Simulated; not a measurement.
**ZnS, before and after**

A trial structure of ZnS was built thus: 4-connected net, two elements alternating (P6_422, No. 181). The dimensions are guesses.

start.xyz

```xyz
6
Lattice="3.5291 0.0000 0.0000 -1.7645 3.0563 0.0000 0.0000 0.0000 7.9328" Properties=species:S:1:pos:R:3 pbc="T T T"
Zn   -0.8823    1.5281    2.6443
Zn    1.7645    0.0000    0.0000
Zn    0.8823    1.5281    5.2885
S     0.8823    1.5281    1.3221
S    -0.8823    1.5281    6.6107
S     1.7645    0.0000    3.9664
```

Method: DFT PBE, scalar-relativistic, plane waves, PAW. Cutoff 420 eV, Gaussian smearing, Γ-centred meshes. Cell and atoms relax first on a coarse mesh and then on a converged one. In between, the cell is made exact in the group found at 0.06 Å. The steps can't lower the symmetry of their start. No spin polarisation.

end.xyz

```xyz
6
Lattice="3.8035 0.0000 0.0000 -1.9017 3.2939 0.0000 0.0000 0.0000 8.7334" Properties=species:S:1:pos:R:3 pbc="T T T"
Zn   -0.9509    1.6470    2.9111
Zn    1.9017    0.0000    0.0000
Zn    0.9509    1.6470    5.8223
S     0.9509    1.6470    1.4556
S    -0.9509    1.6470    7.2779
S     1.9017    0.0000    4.3667
```

The symmetry stays P6_422 (No. 181). The volume per atom grows by 27.9 %, from 14.3 to 18.2 Å³. The shortest distance goes from 2.20 Å (Zn–S) to 2.39 Å (Zn–S). The energy falls by about 0.33 eV/atom (the start's value is from the coarse mesh).

| Property | Result |
| --- | --- |
| Volume per atom | 18.24 Å³ |
| Density | 4.44 g/cm³ |
| Formation energy | −0.634 eV/atom |
| Gap on the 12×12×4 mesh of the 6-atom cell | 1.42 eV |

Formation energies are uncorrected and refer to the elements' standard structures at the same level. Whether it is stable depends on the other phases of the system, which aren't compared here.

The last run used Gaussian smearing of 0.02 eV. Kohn–Sham gaps at this level usually fall short of measured ones. The reference form of S is held partly by dispersion forces, which this level lacks. A later test with randomly moved atoms came back to the same energy, though modes that don't fit the test's cell weren't probed. In all, the 3 runs took 88 s on 1 thread of Arm Neoverse V2, on a shared host.
